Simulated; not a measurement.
Theory: DFT PBE, scalar-relativistic, plane waves, PAW. Cutoff 420 eV, Γ-centred meshes of about 0.25 Å⁻¹ or finer for metals and 0.3 Å⁻¹ for insulators (2π included), Gaussian smearing. No spin polarisation.

Temperature and zero-point effects are left out.

Compare these two cells of SiB₅C, each relaxed at this level.

1.

```
CELL_PARAMETERS angstrom
4.27713 -3.05490 0.00000
4.27713 3.05490 0.00000
-2.29672 0.00000 4.74429
ATOMIC_POSITIONS crystal
Si 0.39713 0.39713 0.58856
Si 0.60287 0.60287 0.41144
B 0.01441 0.32308 0.98413
B 0.32308 0.01441 0.98413
B 0.01353 0.01353 0.67542
B 0.17378 0.71692 0.81430
B 0.71692 0.17378 0.81430
B 0.67692 0.98559 0.01587
B 0.98559 0.67692 0.01587
B 0.98647 0.98647 0.32458
B 0.28308 0.82622 0.18570
B 0.82622 0.28308 0.18570
C 0.17762 0.17762 0.26750
C 0.82238 0.82238 0.73250
```

2.

```
CELL_PARAMETERS angstrom
4.32828 -3.09937 0.00000
4.32828 3.09937 0.00000
-1.92485 0.00000 4.62108
ATOMIC_POSITIONS crystal
Si 0.40355 0.40355 0.60326
Si 0.59645 0.59645 0.39674
B 0.01688 0.32437 0.98594
B 0.32437 0.01688 0.98594
B 0.18082 0.18082 0.28862
B 0.17727 0.72925 0.81133
B 0.72925 0.17727 0.81133
B 0.67563 0.98312 0.01406
B 0.98312 0.67563 0.01406
B 0.81918 0.81918 0.71138
B 0.27075 0.82273 0.18867
B 0.82273 0.27075 0.18867
C 0.00835 0.00835 0.66748
C 0.99165 0.99165 0.33252
```

Question: Which arrangement of the elements on these sites is preferred, and by what margin?

Answer: Cell 1 is lower, by 151 meV/atom. The two share one framework of sites and differ in which element sits where. Cell 1 has space group C2/m (No. 12), 8.9 Å³/atom and a gap of 2.47 eV on its mesh; cell 2 has space group C2/m (No. 12), 8.9 Å³/atom and a gap of 1.44 eV. Counting B or Si atoms around C (for each partner element, those within 1.25 times its shortest distance or 1.15 times the sum of covalent radii, where it is the nearest in units of that sum or under 1.3), cell 1 has C 6 and cell 2 has C 5. Cell 1 holds Si–Si pairs (shortest 2.32 Å) and B–B bonds in all directions (shortest 1.76 Å); cell 2 holds Si–Si pairs (shortest 2.28 Å), B–B nets (shortest 1.75 Å) and C–C pairs (shortest 1.63 Å). Both come from trial cells of a structure search.

Kohn–Sham gaps at this level usually fall short of measured ones. With atoms moved at random, cell 1 came back. Cell 2 had no clear such test and can be a saddle point.

Wall time of the runs, where recorded: PBE cell relaxation (2 runs, 14 atoms), 60 s to 2.4 min each on one thread; PBE phonon run, 9.2 min on 3 threads. They ran on Intel Xeon at 2.5 GHz (Skylake/Cascade Lake). Launch command of the longest: `dft run input.yaml --threads 3 --pin off --max-ram 7680MiB --backend cpu --events-out ev --progress --plain --runs-dir out`. The times give a sense of scale, and aren't a controlled comparison. The hosts were shared with other jobs. The program was a development build.
